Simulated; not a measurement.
## La2O3-type Ac2O3

Level of theory: DFT, PBE with spin–orbit coupling, two-component spinors; plane waves to 600 eV with PAW datasets, Γ-centred 6×6×4 mesh, 0.05 eV Gaussian smearing; PAW files: the program's generated set soft_2.

```xyz
5
Lattice="4.0974 0.0000 0.0000 -2.0487 3.5485 0.0000 0.0000 0.0000 6.3767" Properties=species:S:1:pos:R:3 pbc="T T T"
Ac    0.0000    2.3656    1.5736
Ac    2.0487    1.1828    4.8032
O     0.0000    0.0000    0.0000
O     0.0000    2.3656    4.1035
O     2.0487    1.1828    2.2732
```

The compound is reported in the structure type of the start.

The cell has space group P-3m1 (read at 0.01 Å). In it the stress is -0.09, -0.09, -0.01, 0.00, 0.00, 0.00 GPa, so the shape isn't fully relaxed, and the largest force component 0.005 eV/Å. Each change below starts from this cell, without further relaxation. Stress is in GPa, positive in compression, in the order xx, yy, zz, yz, xz, xy; energies are counted from the cell above.

Problem. What happens when atom 1 (Ac) is moved by 0.05 Å along z?

Solution. The energy changes by 14.9 meV per cell, and the force on it along the shift is -0.604 eV/Å (−F/u = 12.08 eV/Å²). Stress: 0.48, 0.48, 1.01, 0.00, 0.00, 0.00. The gap on the mesh goes from 3.41 eV to 3.31 eV.
```
atom  Fx (eV/Å)     Fy      Fz
 Ac1      0.000  0.000  -0.604
 Ac2      0.000  0.000   0.425
  O3      0.000  0.000  -0.033
  O4      0.000  0.000   0.028
  O5      0.000  0.000   0.185
```
In a harmonic crystal the energy would rise by −½F·u = ½ × 12.08 × 0.05² eV = 15.1 meV, which matches.

Problem. What stress follows from an engineering strain of -2 % in yy, atoms carried along?

Solution. 1.78, 4.38, 1.59, -0.10, 0.00, 0.00 GPa; the energy changes by 24.2 meV per cell. The gap on the mesh goes from 3.41 eV to 3.45 eV.
```
atom  Fx (eV/Å)      Fy      Fz
 Ac1      0.000  -0.145  -0.126
 Ac2      0.000   0.145   0.126
  O3      0.000   0.000   0.000
  O4      0.000  -0.131  -0.053
  O5      0.000   0.131   0.053
```
The change of the stress over the strain gives a clamped-atom stiffness of about 224 GPa for this component, a secant value that lies under the elastic constant in tension and over it in compression, by several per cent for each per cent of strain.
In a harmonic crystal the energy would rise by V(½Cε² − σ₀ε), with σ₀ the stress of the unstrained cell, = 24.8 meV, which matches.

Kohn–Sham gaps of semilocal functionals lie under measured ones, often by a third or more.

Moving one actinium sublattice against the rest meets a firm restoring force, but the reaction doesn't follow the shortest bonds. The other actinium takes most of it, 0.425 eV/Å, while O4, straight ahead of the moving ion, feels only 0.028 eV/Å. A picture of nearest-neighbour springs therefore fails. In a strongly ionic oxide of closed-shell Ac³⁺, the likely reason is that short-range repulsion and Coulomb attraction nearly cancel along the Ac–O4 line, whereas the cations repel each other over a longer range, partly through the polarisable oxide ions between them.

Compression along y leaves forces on both actinium ions and on O4 and O5, but none on O3, which sits at an inversion centre that the strain preserves. Letting the ions follow these forces would lower the energy, so the stiffness at fixed strain would fall below the clamped value. Because every periodic image of Ac1 moves together, 12.08 eV/Å² describes a rigid sublattice shift and is neither the force constant of a single displaced ion nor, by itself, a phonon frequency.

Run times: 3 timed runs behind this (inputs of 5 atoms) took 37 to 84 s of wall time each, on 8 threads (processor not recorded). The program was a development build.
